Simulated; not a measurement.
Computed with DFT PBE, scalar-relativistic, plane waves, PAW. All cells share a 420 eV cutoff and Γ-centred k meshes spaced at most about 0.3 Å⁻¹ (about 0.25 or finer for metals, 2π included). No spin polarisation in the final relaxations.

All energies are static (0 K, no zero-point motion). All come from trial cells, and lower structures may exist.

Question: Order these relaxed structures of MgSi3N by energy, lowest first, with the energy over the lowest of them.
A.

```
CELL_PARAMETERS angstrom
4.15946 0.00000 0.00000
0.00000 4.15946 0.00000
0.00000 0.00000 4.15946
ATOMIC_POSITIONS crystal
Mg 0.00000 0.00000 0.00000
Si 0.00000 0.50000 0.50000
Si 0.50000 0.00000 0.50000
Si 0.50000 0.50000 0.00000
N 0.50000 0.50000 0.50000
```

B.

```
CELL_PARAMETERS angstrom
4.89285 0.00000 0.00000
0.00000 2.97674 0.00000
-1.79872 0.00000 5.63425
ATOMIC_POSITIONS crystal
Mg 0.14711 0.50000 0.06038
Si 0.95483 0.00000 0.41606
Si 0.52733 0.00000 0.90952
Si 0.49733 0.00000 0.50844
N 0.87341 0.00000 0.10560
```

C.

```
CELL_PARAMETERS angstrom
2.32469 -4.12653 0.00000
2.32469 4.12653 0.00000
0.00000 0.00000 5.16903
ATOMIC_POSITIONS crystal
Mg 0.00000 0.00000 0.50000
Si 0.70990 0.29010 0.00000
Si 0.29010 0.70990 0.00000
Si 0.00000 0.00000 0.00000
N 0.50000 0.50000 0.00000
```

D.

```
CELL_PARAMETERS angstrom
4.19795 0.00000 0.00000
0.00000 4.19795 0.00000
0.00000 0.00000 4.06951
ATOMIC_POSITIONS crystal
Mg 0.00000 0.00000 0.98899
Si 0.00000 0.50000 0.47884
Si 0.50000 0.00000 0.47884
Si 0.50000 0.50000 0.12986
N 0.50000 0.50000 0.69608
```

Answer: B (0 meV/atom), C (528 meV/atom), D (543 meV/atom), A (647 meV/atom). Forms: B Pm; C Cmmm; D P4mm; A antiperovskite type, Pm-3m. Counting Mg or Si atoms around N (for each partner element, those within 1.25 times its shortest distance or 1.15 times the sum of covalent radii, where it is the nearest in units of that sum or under 1.3): B has N 4; C has N 2; D has N 1; A has N 6. B holds Si–Si chains (shortest 2.33 Å); C holds Si–Si nets (shortest 2.39 Å); D holds Si–Si nets (shortest 2.53 Å) (bonds between like non-metal atoms; other contacts aren't counted).

For metals, differences of a few meV/atom aren't resolved. Cells relaxed within their symmetry can be saddle points. Some types were kept out of the candidates beforehand, so the set may lack a known form.

Time and hardware: 4 of the runs behind this (PBE cell relaxation; inputs of 5 atoms) needed 18 s to 3.9 min of wall time each, on one thread of Intel Xeon at 2.7 GHz. Launch command: `dft run input.yaml --threads 1 --pin off --max-ram 2560MiB --backend cpu --events-out ev --progress --plain --runs-dir out`. The hosts were shared with other jobs. The program was a development build.
